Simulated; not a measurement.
## Ta5AlN6: balancing the decomposition

These are results of DFT PBE, scalar-relativistic, plane waves, PAW, not measurements. Settings: cutoff 420 eV, Γ-centred meshes spaced at most about 0.3 Å⁻¹, and about 0.25 Å⁻¹ or finer for metals (2π included), Gaussian smearing. No spin polarisation.

Formation energies are uncorrected and refer to the elements' standard structures at the same level (N₂ as a molecule).

All energies are static (0 K, no zero-point motion). These runs have no spin–orbit coupling, which can matter for Ta.

A trial structure of Ta5AlN6 (reached from: Ta and Al ordered on rock salt sites; relaxed: space group Pmmm (No. 47), a = 2.991 Å, b = 4.350 Å, c = 9.652 Å) has a formation energy of -0.870 eV/atom. At its composition the lowest mixture among the elements and 11 reference phases computed alike (others may be missing) consists of these:

| phase | source | ΔE_f (eV/atom) |
| --- | --- | --- |
| AlN (P6_3mc) | COD | -1.368 |
| TaN (P-62m) | Materials Project | -1.164 |

Question: Write the balanced decomposition and find its energy per atom, per formula unit and per mole of formula units.

Answer: Balancing Ta, Al and N gives Ta5AlN6 → AlN + 5 TaN. The left side holds 12 atoms, and the products take 2/12 (AlN) and 10/12 (TaN) of them. The mixture therefore lies at 2/12 × (-1.368) + 10/12 × (-1.164) = -1.198 eV/atom. The reaction energy is -1.198 − (-0.870) = -0.328 eV/atom. Times 12 atoms that is -3.936 eV per Ta5AlN6, and times 96.485 it is -380 kJ per mole of Ta5AlN6. Decomposition is downhill, so the trial structure is unstable against this mixture.
